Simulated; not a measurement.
One element of this relaxed crystal is hidden as X:

```
cell (Å)
  3.777 0.000 0.000
  -1.888 3.271 0.000
  0.000 0.000 3.188
  Hf 0.0000 0.0000 0.0000
  X 0.3333 0.6667 0.5000
  X 0.6667 0.3333 0.5000
```

All-electron LAPW under PBE, scalar-relativistic and without spin polarisation, finds it within 0.01 GPa of zero pressure, with a formation energy of -0.17 eV/atom from the elements, no gap. The structure needn't be the ground state.

Task: Which element is X?

Result: Be, which makes the crystal HfBe₂. This is the case that was computed; others weren't tested.

Timing: of two timed runs behind this (inputs of 3 atoms), the shorter took 6.3 s of wall time and the longer 31 s, on one thread of Arm Neoverse V1. The hosts were shared, and the program was a development build.
